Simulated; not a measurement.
Theory: DFT PBE, scalar-relativistic, plane waves, PAW. Settings: cutoff 420 eV, Γ-centred meshes spaced at most about 0.3 Å⁻¹, and about 0.25 Å⁻¹ or finer for metals (2π included), Gaussian smearing. No spin polarisation in the final relaxations.

These are static total energies at zero pressure. All come from trial cells, and lower structures may exist.

Problem. Order these relaxed structures of TiH3Br by energy, lowest first, with the energy over the lowest of them.
1.

Space group P6_3/mmc (No. 194). a = 5.250 Å, b = 5.250 Å, c = 5.504 Å, α = 90.00°, β = 90.00°, γ = 120.00°
| atom | site | symmetry | x | y | z |
| --- | --- | --- | --- | --- | --- |
| Ti | 2a | -3m. | 0.0000 | 0.0000 | 0.5000 |
| H | 6h | mm2 | 0.8668 | 0.7337 | 0.7500 |
| Br | 2d | -6m2 | 0.6667 | 0.3333 | 0.2500 |

2.

Space group R-3m:H (No. 166). a = 4.994 Å, b = 4.994 Å, c = 7.332 Å, α = 90.00°, β = 90.00°, γ = 120.00°
```
atom  site  symmetry       x       y       z
  Ti    3a       -3m  0.0000  0.0000  0.0000
   H    9d      .2/m  0.3333  0.1667  0.1667
  Br    3b       -3m  0.3333  0.6667  0.1667
```

3.

Space group P4mm (No. 99). a = 3.331 Å, b = 3.331 Å, c = 5.749 Å, α = 90.00°, β = 90.00°, γ = 90.00°
```csv
atom,site,symmetry,x,y,z
Ti,1b,4mm,0.5000,0.5000,0.7179
H,2c,2mm.,0.0000,0.5000,0.5512
H,1b,4mm,0.5000,0.5000,0.0090
Br,1a,4mm,0.0000,0.0000,0.9433
```

Solution. 3 (0 meV/atom), 1 (222 meV/atom), 2 (345 meV/atom). Forms: 3 P4mm; 1 P6_3/mmc; 2 R-3m. Counting Br or H atoms around Ti (for each partner element, those within 1.25 times its shortest distance or 1.15 times the sum of covalent radii, where it is the nearest in units of that sum or under 1.3; a plus sign parts groups by distance over the sum of covalent radii): cell 3 has Ti 9; cell 1 has Ti 6+6; cell 2 has Ti 6+6+2.

No dispersion correction is applied, so the spacing and binding between layers, chains or molecules are poorly described (P4mm), and this can change margins and order among such cells. With hydrogen, zero-point motion can shift such differences by 10 meV/atom or more. Cells relaxed within their symmetry can be saddle points. Some types were kept out of the candidates beforehand, so the set may lack a known form.

Time and hardware: 3 of the runs behind this (PBE cell relaxation; inputs of 5 to 10 atoms) took 29 to 79 s of wall time each, on one thread of Intel Xeon Platinum 8488C (Sapphire Rapids). Launch command: `dft run input.yaml --threads 1 --pin off --max-ram 2560MiB --backend cpu --events-out ev --progress --plain --runs-dir out`. The hosts were shared, so the times are rough. The program was a development build.
